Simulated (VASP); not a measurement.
SnS2:

```xyz
3
Lattice="1.6847 0.9726 6.2791 -1.6847 0.9726 6.2791 0.0000 -1.9453 6.2791" Properties=species:S:1:pos:R:3 pbc="T T T"
Sn    0.0000    0.0000    0.0004
S     0.0000    0.0000    7.9082
S     0.0000    0.0000    4.6497
```

The cell was built by a generator and needn't be a form met in nature.

The cell isn't the ideal one: epitaxial_xy strain -5.9%.

Base run:

| Property | Result |
| --- | --- |
| Program | VASP 6.6.1 |
| Functional | PBE |
| Potentials or basis | VASP PAW PBE potentials, release 64 (Sn_d, S) |
| Cutoff | 520 eV |
| k mesh | 8 × 8 × 8 |
| Occupations | fermi-dirac, width 0.02 eV |
| Spin | no spin polarisation |

Its results: band gap on the k mesh 0.35 eV, indirect (least direct gap 1.24 eV); pressure 12.8 GPa; largest force 0.266 eV/Å.

The run is repeated on the same cell with these changes: functional from PBE to r2SCAN; occupations from fermi-dirac, width 0.02 eV to gaussian, width 0.01 eV. What comes out?

Band gap on the k mesh 0.60 eV, indirect (least direct gap 1.59 eV); pressure 11.1 GPa; largest force 0.051 eV/Å.

Caveats: spin-orbit coupling is left out, which moves the levels of the heavy elements; the PAW data sets were made with another functional, which shifts forces and pressure a little (some runs).

A k mesh can miss the band edges.

Wall-clock times with 3 atoms in the input: PBE single point, 4.9 min; r2SCAN single point, 15 min. They ran on one MPI rank of Intel Xeon Platinum 8488C (Sapphire Rapids). Launch command: `mpirun -np 1 vasp_std > vasp.out`. Each time covers all that its run computed. The hosts were shared with other jobs.
